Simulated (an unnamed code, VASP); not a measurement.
## One calculation of SiHC, two programs

```
Si H C
1.0
     3.15837    0.00029   -0.00034
    -1.57942    3.00305   -0.33448
     0.00066   -0.64564    5.42284
Si H C
2 2 2
Cartesian
  0.7895 1.7749 0.4741
  -0.7894 2.3743 3.3722
  2.3690 0.3679 2.3097
  0.7900 0.8387 3.9058
  0.7896 -0.2740 0.1686
  -0.7892 -0.6891 2.6570
```

Change from the starting cell: cell x2, atoms moved at random (sigma 0.05 Å) and cell strained at random (1.5 %), then relaxed without symmetry.

Alike in both runs: functional PBE; k mesh 12 × 12 × 4; occupations gaussian, width 0.2 eV; no spin polarisation.

The unnamed code relaxed the structure, and its values are those at the end. VASP's run is a single point on that final structure, the one shown.

|  | VASP | unnamed code |
| --- | --- | --- |
| version | VASP 6.6.1 | unnamed code |
| potentials or method | VASP PAW PBE potentials, release 64 (Si, H, C) | scalar-relativistic, plane waves, PAW |
| plane-wave cutoff (eV) | 520 | 420 |
| valence electrons in the cell | 18 | 18 |

The unnamed code gave:

| Item | Value |
| --- | --- |
| gap on the k mesh at the Fermi level (eV) | 2.19 |
| least direct gap on the mesh (eV) | 3.26 |
| pressure (GPa) | 0.0 |
| rms of the force components (eV/Å) | 0.004 |

Task: Estimate VASP's values.

Result: gap on the k mesh at the Fermi level (eV): 2.19; least direct gap on the mesh (eV): 3.25; pressure (GPa): 0.0; rms of the force components (eV/Å): 0.013.

A k mesh can miss the band edges.

Time and hardware:

- unnamed code: 7.4 min of wall time on 1 thread of an Intel Xeon at 2.7 GHz, started by `dft run input.yaml --threads 1 --pin off --max-ram 2560MiB --backend cpu --events-out ev --progress --plain --runs-dir out`.

Each run was timed once on a shared host, so it is rough. The unnamed code's time covers its whole relaxation, of 23 steps. The unnamed code was a development build.
